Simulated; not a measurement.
## Calculated with an electronic-structure code: CaTiO3, settings compared

Input:

```yaml
crystal:
  lattice:
    - [3.93273519, 0.0, 0.0]
    - [0.0, 3.93273519, 0.0]
    - [0.0, 0.0, 3.93273519]
  atoms:
    - { symbol: O, position: [0.5, 0.5, 0.0] }
    - { symbol: O, position: [0.0, 0.5, 0.5] }
    - { symbol: O, position: [0.5, 0.0, 0.5] }
    - { symbol: Ti, position: [0.5, 0.5, 0.5] }
    - { symbol: Ca, position: [0.0, 0.0, 0.0] }
  symmetry: { tolerance: 0.0003 }
kpoints:
  mp_grid: { grid: [5, 5, 5], shift: [0, 0, 0] }
magnetization:
  spin_polarized: false
scf:
  occupations: { method: fermi_dirac }
hamiltonian:
  pseudopotentials: { kind: paw }
  xc: pbe
basis:
  ecutwfc: 420
output:
  forces: true
  stress: true
  eigenvalues: true
  write_density: true
  write_potential: true
  elf: true
  volumetric_format: npy
```

Launch command:

```bash
dft run input.yaml --threads 1 --pin off --max-ram 2560MiB --backend cpu --events-out ev --progress --plain --runs-dir out
```

Origin of the cell: a known structure type with other elements, at an estimated volume, so it need not be a known compound.

The smearing width isn't typed, so it takes its default of 0.1 eV.

Output of this run (shortened):

```
Pseudopotentials: kind: paw
Pseudopotential: O, paw, valence charge 6, recommended cutoff 420 eV (normal), O.paw
Pseudopotential: Ti, paw, valence charge 12, recommended cutoff 420 eV (normal), Ti.paw
Pseudopotential: Ca, paw, valence charge 10, recommended cutoff 420 eV (normal), Ca.paw
Functional definition: PBE
  exchange = pbe_x(kappa = kappa, mu = beta*pi^2/3)
  correlation = pbe_c(beta = beta)
Crystal: 5 atoms, lattice volume = 60.825 Å³
Basis set: ecut = 420 eV, 1213 PW (Γ), exchange–correlation on 54×54×54 points (8 copies of the dense FFT grid, shifted against one another)
Bands: 25, of which v1, the nominal top of the filled ones, is band 20 counted from 1 (19 counted from 0)
Symmetry: 48 space group operations
Space group: Pm-3m (ITA 221), of the structure as read, at distance tolerance 1.2e-3 Å
[… 7 lines left out …]
Initial density: superposition of atomic densities (neutral atoms: chi_scale 0, normalization atom), corrected by the library's trained network
Functional: x = pbe(κ = 0.804, μ = 0.219515), c = pbe(β = 0.066725)
SCF iter   1: F=—  HF=-6026.774303 eV  Δρ=1.96e-3  dr2=1.36e-3
SCF iter   2: F=—  HF=-6026.774388 eV  Δρ=8.38e-4  dr2=1.91e-4
SCF iter   3: F=—  HF=-6026.774547 eV  Δρ=1.50e-4  dr2=1.07e-5
SCF iter   4: F=—  HF=-6026.773862 eV  Δρ=4.29e-5  dr2=9.84e-7
SCF iter   5: F=—  HF=-6026.773863 eV  Δρ=1.73e-5  dr2=1.10e-7
SCF iter   6: F=-6026.773863 eV  HF=-6026.773863 eV  Δρ=5.94e-6  dr2=1.93e-8
SCF 1 converged in 6 iterations: F = -6026.773863 eV  dr2 = 1.93e-8
SCF converged after 6 iterations
Free energy (F): -6026.773863 eV
Harris-Foulkes:  -6026.773863 eV  (|F-HF|=8.40e-9)
Internal energy: -6026.773830 eV  (E = F + TS)
E sigma→0 (E₀):  -6026.773847 eV
Entropy (-TS):   -0.000033 eV (-0.007 meV/atom)
Fermi energy:    9.530735 eV
--- Per-component energies (eV) ---
  E_band       = -309.612763
  E_kinetic    = 1073.810316
  E_local      = -2530.368554  (includes V_loc(G=0)·N_el)
  E_nonlocal   = 208.607049
  E_hartree    = 927.032941
  E_xc         = -458.428755
  E_vxc        = -578.693712  (∫ρ·V_xc dr)
  E_paw        = -2376.522598  (= ΣΔE_a)
  E_vpaw       = -337.044466  (= ΣTr[D̂ρ^β])
  E_aug_tail   = 0.007416  (compensation charges beyond the density's cutoff)
  E_ewald      = -2870.911644
  E_smearing   = -0.000033  (= −TS)
  Σ components = -6026.773863   (vs F -6026.773863, Δ=0.00e0)
--- Forces (eV/Å), atoms counted from 1 ---
  atom   1  O      0.000000     0.000000     0.000000
  atom   2  O      0.000000    -0.000000    -0.000000
  atom   3  O      0.000000    -0.000000     0.000000
  atom   4  Ti     0.000000     0.000000    -0.000000
  atom   5  Ca    -0.000000    -0.000000     0.000000
  max |Σ_I F_I| component: 0.0 eV/Å
--- Stress (GPa, compression-positive) ---
       -6.275549      -0.000000      -0.000000
        0.000000      -6.275549       0.000000
        0.000000       0.000000      -6.275549
  P = ⅓ Tr σ = -6.2755 GPa (-62.755 kbar)
```

The same input was run again with these changes:

1. `scf.initial_density.chi_scale` default → 0.3
2. `hamiltonian.pseudopotentials` { kind: paw } → { kind: paw, source: jth }; `scf.n_extra_bands` default → 4
3. `kpoints.mp_grid.grid` [5, 5, 5] → [2, 2, 2]; `accuracy` default → medium; typed moments: none
4. `scf.eigensolver.kind` default → davidson; `scf.lower_state_search` default → standard

```
 run        end  SCF iterations  P (GPa)  max force component (eV/Å)  moment (μB)  ΔE(σ→0) (meV/atom)
base  converged               6    -6.28                       0.000            –                   0
   1  converged              11    -6.27                       0.000            –                0.00
   2  converged              10    -6.11                       0.000            –                   –
   3  converged               7    -4.39                       0.000            –              142.93
   4  converged               6    -6.28                       0.000            –                0.00
```

Energies are compared only where functional, datasets, charge and starting cell are the same.

Not properties of the system: run 3 (too coarse or loose: `kpoints.mp_grid.grid` = [2, 2, 2]).

Run 2: the cutoff lies below the datasets' advice.

Time of the base run: 1.6 s of wall time on 1 CPU thread(s) of a shared host, from the program's own first density.
